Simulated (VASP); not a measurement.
A run of VASP 6.6.1 is set up as follows.

Contents of INCAR:

```
SYSTEM = Be6HC
ALGO = Normal
EDIFF = 1E-6
ENCUT = 520
GGA = PS
ISIF = 2
ISMEAR = -1
LASPH = .True.
LCHARG = .True.
LELF = .True.
LREAL = Auto
LVHAR = .True.
LWAVE = .False.
NBANDS = 31
NELM = 80
PREC = Accurate
SIGMA = 0.05
```

Contents of KPOINTS:

```
k-points
0
Gamma
  3 3 1
  0 0 0
```

Contents of POSCAR:

```
Be6HC
1.0
    4.5800000000      0.0000000000      0.0000000000
    2.2900000000      3.9663960000      0.0000000000
    0.0000000000      0.0000000000     18.5884300000
Be C H
12 2 2
Direct
    0.0000000000      0.0000000000      0.0537969048
    0.5000000000      0.0000000000      0.0537969048
   -0.0000002521      0.5000005042      0.0537969048
    0.4999997479      0.5000005042      0.0537969048
   -0.1978749706      0.3665796355      0.1436592547
    0.2896595550      0.3844800166      0.1415988333
   -0.1811736979      0.8480242517      0.1424649634
    0.3021944499      0.8621176504      0.1448051288
   -0.0118389887     -0.0093787912      0.2290779802
    0.4033646454      0.0780305345      0.2443455418
   -0.0562926856      0.5318430132      0.2417471513
    0.4294791554      0.5066312088      0.2417686701
    0.3195317098      0.3418972790      0.3115647744
    0.1290507487      0.6862653149      0.3121888185
    0.2596548111      0.3428301158      0.3754647380
    0.0934073729      0.8999101451      0.3479261024
```

Potentials or basis: VASP PAW PBE potentials, release 64 (Be, C, H).

The run is started by

```sh
$ cat potpaw_PBE.64/Be/POTCAR potpaw_PBE.64/C/POTCAR potpaw_PBE.64/H/POTCAR > POTCAR
$ mpirun -np 1 vasp_std > vasp.out
```

(1) Predict the largest force.

(2) What does it give for the band gap on the k mesh?

Answers

(1) 5.288 eV/Å.

(2) none (metal or under the smearing width).

Caveat: the k mesh is coarse (spacing up to 0.53 Å⁻¹), so the values aren't converged; the PAW data sets were made with another functional, which shifts forces and pressure a little.

The PBEsol single point behind this (16 atoms in its input) took 1.8 min of wall time on one MPI rank of Intel Xeon Platinum 8559C (Emerald Rapids). The host was shared with other jobs.
